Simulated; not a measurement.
This Mg7Se structure is the end of a relaxation. The cell was found from a proposed guess, not taken from experiment.

Level of theory: DFT PBE, scalar-relativistic, plane waves, PAW. Cutoff 420 eV, Γ-centred mesh, Gaussian smearing, no spin polarisation.

```yaml
crystal:
  lattice:
    - [3.50383, 0.00000, 0.00000]
    - [-1.75192, 3.03441, 0.00000]
    - [0.00000, 0.00000, 18.22005]
  atoms:
    - { symbol: Mg, position: [0.33333, 0.66667, 0.36372] }
    - { symbol: Mg, position: [0.00000, 0.00000, 0.50000] }
    - { symbol: Mg, position: [0.66667, 0.33333, 0.63628] }
    - { symbol: Mg, position: [0.66667, 0.33333, 0.90626] }
    - { symbol: Mg, position: [0.00000, 0.00000, 0.77107] }
    - { symbol: Mg, position: [0.33333, 0.66667, 0.09374] }
    - { symbol: Mg, position: [0.00000, 0.00000, 0.22893] }
    - { symbol: Se, position: [0.00000, 0.00000, 0.00000] }
```

The zero of energy is the elements' standard structures at the same level; no fitted shifts are applied.

(1) What space group does it have?

(2) What is its formation energy per atom?

(3) Is it a metal?

Results:

(1) P-3m1 (No. 164). Conventional cell: a = 3.504 Å, c = 18.220 Å. Mg on a site of symmetry 3m has 6 Mg at 3.18–3.20 Å and 6 Mg at 3.50 Å; Mg on a site of symmetry -3m is surrounded by 6 Mg at 3.20 Å and 6 Mg at 3.50 Å; around Mg on a second site of symmetry 3m lie 3 Se at 2.65 Å and 3 Mg at 3.19 Å; Se has 6 Mg at 2.65 Å; 1 more site not described.

(2) −0.14 eV/atom.

(3) Yes, bands cross the Fermi level on the 12×12×2 mesh.

The last run used a 12×12×2 mesh (in the run's order of axes) for its 8-atom cell and Gaussian smearing of 0.10 eV. The reference form of Se is held partly by dispersion forces, which this level lacks. A later test with randomly moved atoms ended 2 meV/atom higher, in P-3m1 at a loose tolerance, which is no clear verdict on its stability. Another cell of the same search, in Fm-3m, lies 14 meV/atom lower, so this cell isn't the stable form at this level.

Cost: 3 of the runs behind this (PBE cell relaxation; inputs of 8 atoms) took 11 to 39 s of wall time each, on one thread of Intel Xeon 6975P-C (Granite Rapids). Launch command: `dft run input.yaml --threads 1 --pin off --max-ram 2560MiB --backend cpu --events-out ev --progress --plain --runs-dir out`. The hosts were shared, and the program was a development build.
